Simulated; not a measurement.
Energy ranking of Ru2Pt structures

The calculation used an electronic-structure code, DFT PBE, scalar-relativistic, plane waves, PAW. All cells share a 420 eV cutoff and Γ-centred k meshes spaced at most about 0.3 Å⁻¹ (about 0.25 or finer for metals, 2π included). Cells run with spin keep no moment; the others have no spin polarisation.

Energies over the elements count from the elements' standard structures at the same level, with no fitted energy shifts.

Temperature and zero-point effects are left out. Only the structures computed here compete, so a lower one can exist. The k mesh leaves some 4 meV/atom of noise in the energy of each metallic cell. These runs have no spin–orbit coupling, which can matter for Pt.

Invented guesses were relaxed alike, and ends that match in structure were merged. ΔE counts from the first row. Coordination counts all near atoms (those within 1.25 times the shortest distance at each site; a plus sign parts nearer from farther groups). The ends were matched against large subsets of the Crystallography Open Database and the Materials Project, so a missing match doesn't prove that a structure is unreported.

```
#         reached from       type and space group  atoms  Å³/atom   coordination  ΔE (meV/atom)  gap on mesh (eV)  in databases                                                checks
1   CoBr2 type (P-3m1)            P-3m1 (No. 164)      3     14.4   Ru 12, Pt 12              0              0.00      no match  no imaginary mode at Γ (other wave vectors untested)
2  DyGa2 type (P6/mmm)           P6/mmm (No. 191)      3     14.7   Ru 11, Pt 14            240              0.00      no match                                                     -
3   HfH2 type (I4/mmm)           I4/mmm (No. 139)      3     17.3   Ru 6+4, Pt 8            825              0.00      no match                                                     -
4   Li2Se type (Fm-3m)  fluorite, Fm-3m (No. 225)      3     17.3   Ru 4+6, Pt 8            829              0.00      no match                                                     -
5  Hg2Rh type (P4/mmm)           P4/mmm (No. 123)      3     17.9  Ru 6+4, Pt 10            976              0.00      no match                                                     -
```

The lowest: Space group P-3m1 (No. 164), trigonal, a = 2.727 Å, c = 6.727 Å. Around Ru lie 9 Ru at 2.59–2.73 Å and 3 Pt at 2.82 Å; around Pt lie 6 Pt at 2.73 Å and 6 Ru at 2.82 Å. Its energy over the elements is +0.03 eV/atom. The formation energy is too near zero to say whether this cell lies below the elements. An observed structure of this formula, if there is one, may be missing.

```
CELL_PARAMETERS angstrom
2.72710 0.00000 0.00000
-1.36355 2.36174 0.00000
0.00000 0.00000 6.72696
ATOMIC_POSITIONS crystal
Ru 0.33333 0.66667 0.34717
Ru 0.66667 0.33333 0.65283
Pt 0.00000 0.00000 0.00000
```

The second: Space group P6/mmm (No. 191), hexagonal, a = 4.349 Å, c = 2.696 Å. Ru has 3 Ru at 2.51 Å, 2 Ru at 2.70 Å and 6 Pt at 2.85 Å; around Pt lie 2 Pt at 2.70 Å and 12 Ru at 2.85 Å. Counting all near atoms, the first has Ru 12, Pt 12 and the second has Ru 11, Pt 14. Shaken at random and relaxed again, row 1 came back. Cells without such a test can be saddle points.

```cif
data_structure
_symmetry_space_group_name_H-M 'P 1'
_symmetry_Int_Tables_number 1
_cell_length_a 4.3491
_cell_length_b 4.3491
_cell_length_c 2.6964
_cell_angle_alpha 90.000
_cell_angle_beta 90.000
_cell_angle_gamma 120.000
_cell_volume 44.17
loop_
_atom_site_label
_atom_site_type_symbol
_atom_site_fract_x
_atom_site_fract_y
_atom_site_fract_z
_atom_site_occupancy
Ru1 Ru 0.33333 0.66667 0.50000 1
Ru2 Ru 0.66667 0.33333 0.50000 1
Pt1 Pt 0.00000 0.00000 0.00000 1
```

Some structure types and database cells were kept out of the candidates from the start, so a known form may be missing.
